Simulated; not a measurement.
## ThCr2Si2-type CaFe₂P₂

**The experiment.** The Crystallography Open Database holds a cell as deposited of tetragonal CaFe2P2 (space group I4/mmm), temperature not stated (1980): a, c = 3.855, 9.985 Å, 14.84 Å³/atom.

Method: r²SCAN, scalar-relativistic; collinear spin; PAW, 500 eV, Γ-centred 10×10×10 mesh, 0.05 eV Gaussian smearing; PAW files: the program's generated set soft_2.

```cif
data_structure
_symmetry_space_group_name_H-M 'P 1'
_symmetry_Int_Tables_number 1
_cell_length_a 5.6502
_cell_length_b 5.6502
_cell_length_c 5.6502
_cell_angle_alpha 140.725
_cell_angle_beta 140.725
_cell_angle_gamma 56.754
_cell_volume 71.70
loop_
_atom_site_label
_atom_site_type_symbol
_atom_site_fract_x
_atom_site_fract_y
_atom_site_fract_z
_atom_site_occupancy
Ca1 Ca 0.00000 0.00000 0.00000 1
Fe1 Fe 0.75000 0.25000 0.50000 1
Fe2 Fe 0.25000 0.75000 0.50000 1
P1 P 0.35701 0.35701 0.00000 1
P2 P 0.64299 0.64299 0.00000 1
```

The start was a prototype's sites filled with these elements; the Crystallography Open Database holds the compound in this structure.

Magnetic state: non-magnetic, site spin moments none.

The cell above was scaled in volume, and shape and atoms were relaxed at each volume within its symmetry. Energies are counted from the cell above.

The cell is relaxed to zero pressure at this level.

```csv
V (Å³/atom),ΔE (meV/atom),P (GPa)
13.77,6.6,3.9
14.05,1.5,1.8
14.34,0.0,0.0
14.63,1.5,-1.5
14.91,5.2,-2.3
15.34,13.8,-3.9
```

(1) Can a bulk modulus be trusted from these points?

Answer:

(1) No. The energies are smooth (scatter 0.02 meV/atom), but the fit's B0′ of 10.6 is out of the usual range: the curve is too flat or too lopsided over this range, or mesh noise enters, and a third-order form can't fix it.

**Comparison.** The computed cell (3.798, 9.942 Å, 14.34 Å³/atom) differs from the database's by −3.4 % in volume, about −1.1 % in length. The axes miss by −1.5 %, −0.4 %. The static lattice lacks zero-point motion and thermal expansion; that covers some of the miss, perhaps all. The database's entry may also be off. The run is a metal.

Wall-clock times with 5 atoms in the input, where recorded: r2SCAN fixed-volume relaxation (5 runs), 34 to 53 s each; r2SCAN single point, 48 s. They ran on 4 threads of AMD EPYC 9R45 (Zen 5). Launch command: `dft run input.yaml --threads 4 --pin off --max-ram 7168MiB --backend cpu --events-out ev --progress --plain --runs-dir out`. The times give a sense of scale, and aren't a controlled comparison. The hosts were shared, so the times are rough. The program was a development build.
